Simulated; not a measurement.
Put SrYZnC₆N₆ in F-43m (No. 216): Sr on 4c; Y on 4b; Zn on 4a; C on 24f; N on 24f. The guess for SrYZnC₆N₆ was made by a generator: cyanide-bridged rock-salt net of two metals, 1 guest cations a cell.

Level of theory: DFT PBE, scalar-relativistic, plane waves, PAW. Cutoff 420 eV, Γ-centred mesh, Gaussian smearing, collinear spin.

Energies over the elements count from the elements' standard structures at the same level (N₂ as a molecule), with no fitted energy shifts.

Task: Give the relaxed lattice parameters and positions.

Result:

Space group F-43m (No. 216). a = 11.525 Å, b = 11.525 Å, c = 11.525 Å, α = 90.00°, β = 90.00°, γ = 90.00°
```tsv
atom	site	symmetry	x	y	z
Sr	4c	-43m	0.2500	0.2500	0.2500
Y	4b	-43m	0.5000	0.0000	0.0000
Zn	4a	-43m	0.0000	0.0000	0.0000
C	24f	2.mm	0.1937	0.0000	0.0000
N	24f	2.mm	0.2955	0.0000	0.0000
```

Sr is surrounded by 12 N at 4.11 Å and 12 C at 4.13 Å (long against covalent radii, as for large ions); Y is surrounded by 6 N at 2.36 Å; around Zn lie 6 C at 2.23 Å; around C lie 1 N at 1.17 Å, 1 Zn at 2.23 Å, 4 C at 3.16 Å, 1 Y at 3.53 Å, 4 N at 4.07 Å, 2 Sr at 4.13 Å and 4 N at 4.24 Å; around N lie 1 C at 1.17 Å, 1 Y at 2.36 Å, 4 N at 3.33 Å, 1 Zn at 3.41 Å, 4 C at 4.07 Å, 2 Sr at 4.11 Å and 4 C at 4.24 Å. Another local minimum with the same sites may exist.

Task: And its energy and gap?

Result: The energy over the elements is +0.11 eV/atom, the gap on the 6×6×6 mesh of the 15-atom cell is 0 eV (a metal) and the net moment per atom is 0.06 μB. The moment by site is Sr 0.4 μB. The separate elements lie lower, so it is unstable against them.

The last run used collinear spin and Gaussian smearing of 0.10 eV. The reference form of C is held partly by dispersion forces, which this level lacks. The magnetic state reached may not be the lowest. Symmetry constrained the relaxation, so the result can be a saddle point. Site moments count only spheres around the atoms; the net moment includes the space between them.

Wall times with 15 atoms in the input, where recorded: PBE single point (3 runs), 14 to 63 s each; PBE cell relaxation (2 runs), 2.6 to 5.1 min each. They ran on one thread of Intel Xeon Platinum 8259CL (Skylake/Cascade Lake). Launch command: `dft run input.yaml --threads 1 --pin off --max-ram 2560MiB --backend cpu --events-out ev --progress --plain --runs-dir out`. This isn't a like-for-like benchmark. The hosts were shared with other jobs. The program was a development build.
